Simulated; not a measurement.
Theory: DFT PBE, scalar-relativistic, plane waves, PAW. Each cell gets a short relaxation within its symmetry: 420 eV, a coarse mesh through Γ, smearing of 0.2 eV, at most 16 steps to 0.08 eV/Å and 0.8 GPa. No spin polarisation. Energies are free energies per atom, good to about 0.1 eV/atom between metallic cells, end volumes are rough, and groups of ends are read at 0.1 Å.

Two trial cells of AlIn7, not yet relaxed:

A.

```
Al In
1.0
     0.00000    4.74858    4.74858
     4.74858    0.00000    4.74858
     4.74858    4.74858    0.00000
Al In
1 7
Direct
  0.75000 0.75000 0.75000
  0.22350 0.77650 0.77650
  0.77650 0.22350 0.22350
  0.77650 0.22350 0.77650
  0.22350 0.77650 0.22350
  0.77650 0.77650 0.22350
  0.22350 0.22350 0.77650
  0.50000 0.50000 0.50000
```

B.

```
Al In
1.0
     0.00000    4.83199    4.83199
     4.83199    0.00000    4.83199
     4.83199    4.83199    0.00000
Al In
1 7
Direct
  0.50000 0.50000 0.50000
  0.29141 0.70859 0.70859
  0.70859 0.29141 0.29141
  0.70859 0.29141 0.70859
  0.29141 0.70859 0.29141
  0.70859 0.70859 0.29141
  0.29141 0.29141 0.70859
  0.00000 0.00000 0.00000
```

Problem. Does the order of the two change on relaxation?

Solution. As given, A is lower by 2.15 eV/atom. Relaxed, A is lower by 0.26 eV/atom, so the order holds. A goes from F-43m at 26.8 Å³/atom to F-43m at 32.1 Å³/atom and gains 0.14 eV/atom. B goes from Fm-3m at 28.2 Å³/atom to Fm-3m at 43.2 Å³/atom and gains 2.03 eV/atom. The closest pair in A goes from In–In at 2.63 Å to In–In at 2.86 Å. The closest pair in B goes from Al–In at 2.02 Å to Al–In at 2.70 Å. At the end: counting all near atoms (those within 1.25 times the shortest distance at each site; a plus sign parts nearer from farther groups; a slash parts the counts of unlike sites), A has Al 12+4, In 5/6 and B has Al 6, In 2/6. The lowest end among all the guesses of this search lies 0.26 eV/atom under the better of the two.

Of two of the runs behind this (PBE cell relaxation; inputs of 8 atoms), the shorter took 61 s of wall time and the longer 1.8 min, on one thread of AMD EPYC (Zen 3). Launch command: `dft run input.yaml --threads 1 --pin off --max-ram 2560MiB --backend cpu --events-out ev --progress --plain --runs-dir out`. The hosts were shared, so the times are rough. The program was a development build.
